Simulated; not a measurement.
BeZn₂O₃ under compression: one row to predict

The cell was found from a proposed guess, not taken from experiment.

Level of theory: DFT PBE, scalar-relativistic, plane waves, PAW. Plane waves to 420 eV, a 6×6×6 mesh through Γ for the 12-atom cell and 0.02 eV Gaussian smearing; no spin polarisation.

```cif
data_structure
_symmetry_space_group_name_H-M 'Cmc2_1'
_symmetry_Int_Tables_number 36
_cell_length_a 9.2863
_cell_length_b 5.3535
_cell_length_c 4.9238
_cell_angle_alpha 90.000
_cell_angle_beta 90.000
_cell_angle_gamma 90.000
_cell_volume 244.78
loop_
_atom_site_label
_atom_site_type_symbol
_atom_site_symmetry_multiplicity
_atom_site_Wyckoff_symbol
_atom_site_fract_x
_atom_site_fract_y
_atom_site_fract_z
_atom_site_occupancy
Be1 Be 4 a 0.00000 0.15543 0.99832 1
Zn1 Zn 8 b 0.65972 0.17551 0.00017 1
O1 O 8 b 0.64640 0.81276 0.09267 1
O2 O 4 a 0.00000 0.87904 0.15679 1
```

The cell was set to several volumes, with shape and atoms relaxed at each where symmetry leaves them free. Pressure is positive in compression, and energies count from the lowest row.

```csv
row,V (Å³/atom),P (GPa),ΔE (meV/atom),gap on mesh (eV)
1,8.975,25.26,86.5,2.46
2,9.281,17.40,46.0,2.35
3,9.587,?,?,?
4,9.893,4.93,4.6,2.16
5,10.199,0.00,0.0,2.07
6,10.505,-4.22,4.1,1.98
7,10.811,-7.83,15.7,1.89
8,11.219,-11.84,40.9,1.79
```

Question: Find B = −V·ΔP/ΔV from rows 4 and 6 and from rows 1 and 2, and from the two its slope B′ and its value B0 at zero pressure.

Answer: Rows 4 and 6 give −(9.893 + 10.505)/2 × (-4.22 − (4.93))/(10.505 − 9.893) = 152.5 GPa at a mean pressure of 0.35 GPa. Rows 1 and 2 give −(8.975 + 9.281)/2 × (17.40 − (25.26))/(9.281 − 8.975) = 234.5 GPa at a mean pressure of 21.33 GPa. So B′ = (234.5 − 152.5)/(21.33 − (0.35)) = 3.91 and B0 = 152.5 − 3.91 × (0.35) = 151.1 GPa. A third-order Birch–Murnaghan fit to all the energies gives B0 = 151.6 GPa and B′ = 4.1.

Question: Estimate the pressure and energy of row 3.

Answer: From row 5, V0 = 10.199 × (1 + (0.00)/151.1) = 10.199 Å³/atom. Murnaghan's form P = (B0/B′)·[(V0/V)^B′ − 1] gives (151.1/3.91) × [(10.199/9.587)^3.91 − 1] = 10.58 GPa; the computed pressure is 10.68 GPa, so the estimate is off by -0.10 GPa. The work of compression from row 4, with the mean of the two pressures, gives ΔE = 4.6 + (10.58 + 4.93)/2 × (9.893 − 9.587)/160.2 × 1000 = 19.4 meV/atom (1 eV/Å³ = 160.2 GPa); the computed value is 19.3 meV/atom.

Question: Fit the gap against pressure through the other rows and estimate it at the computed pressure of row 3.

Answer: Over the 7 rows the mean pressure is 3.3857 GPa and the mean gap is 2.100 eV. The sums of products of deviations are S_xx = 1104 and S_xy = 19.56, so the slope is 19.56/1104 = 0.01772 (r = 0.99, rms misfit 0.03 eV). At 10.68 GPa the line gives 2.100 + (0.01772) × (10.68 − 3.3857) = 2.23 eV. The computed value is 2.25 eV, so the line is off by -0.02 eV, no more than the largest miss among the fitted rows (0.04 eV).

Kohn–Sham gaps at this level usually fall short of measured ones. All volumes keep the k mesh of the relaxed cell. A later test with randomly moved atoms came back to the same energy, though modes that don't fit the test's cell weren't probed.

Wall-clock times with 12 atoms in the input, where recorded: PBE cell relaxation (2 runs), 38 s to 2.4 min each; PBE fixed-volume relaxation (7 runs), 2.3 to 3.2 min each. They ran on one thread of Arm Neoverse V2. Launch command: `dft run input.yaml --threads 1 --pin off --max-ram 2560MiB --backend cpu --events-out ev --progress --plain --runs-dir out`. This isn't a like-for-like benchmark. The hosts were shared, and the program was a development build.
